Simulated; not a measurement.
# SrTiO3 (perovskite): a single-point run

Wanted: a converged single-point run for SrTiO3 (perovskite), and a check of what comes out. The structure is shown as the input types it.

Method: DFT PBE, scalar-relativistic, plane waves, PAW.

## Step 1: Starting point

The structure is cubic, space group Pm-3m (No. 221). The conventional cell has a = 3.905 Å, b = 3.905 Å, c = 3.905 Å, α = 90.00°, β = 90.00°, γ = 90.00°. Sr (site symmetry m-3m) is surrounded by 12 O at 2.76 Å. Around Ti (site symmetry m-3m) lie 6 O at 1.95 Å. O (site symmetry 4/mmm) is surrounded by 2 Ti at 1.95 Å and 4 Sr at 2.76 Å.

As a file:

```xyz
5
Lattice="3.9050 0.0000 0.0000 0.0000 3.9050 0.0000 0.0000 0.0000 3.9050" Properties=species:S:1:pos:R:3 pbc="T T T"
Sr    0.0000    0.0000    0.0000
Ti    1.9525    1.9525    1.9525
O     0.0000    1.9525    1.9525
O     1.9525    1.9525    0.0000
O     1.9525    0.0000    1.9525
```

## Step 2: The calculation

The input, input.yaml:

```yaml
crystal:
  lattice:
    - [3.9050012542, 0.0, 0.0]
    - [0.0, 3.9050012542, 0.0]
    - [0.0, 0.0, 3.9050012542]
  atoms:
    - { symbol: Sr, position: [0.0, 0.0, 0.0] }
    - { symbol: Ti, position: [0.5, 0.5, 0.5] }
    - { symbol: O, position: [0.0, 0.5, 0.5] }
    - { symbol: O, position: [0.5, 0.5, 0.0] }
    - { symbol: O, position: [0.5, 0.0, 0.5] }
basis:
  ecutwfc: 420
  ecutrho_ratio: 4
kpoints:
  mp_grid: { grid: [6, 6, 6] }
hamiltonian:
  xc: pbe
scf:
  occupations: { method: fixed }
  max_iter: 50
output:
  forces: true
  stress: true
```

On the command line:

```
dft run input.yaml --threads 4 --pin off --max-ram 8192MiB --backend cpu --events-out ev --progress --plain --runs-dir out
```

**Question.** How will this run end, and is anything wrong with its input?

The run converged and reported no error. That alone doesn't make the input a sound one.

Fixed occupations are right only where a gap separates filled from empty bands at every k-point. This system has one (1.89 eV on the mesh), so they are sound here.

The occupations need no remedy; a run with other occupations serves as a check.

Timing: of two timed runs behind this (inputs of 5 atoms), the shorter took 0.7 s of wall time and the longer 0.95 s, on 4 threads of Arm Neoverse V1. For example: PBE single point, 0.95 s. The hosts were shared with other jobs. The program was a development build.
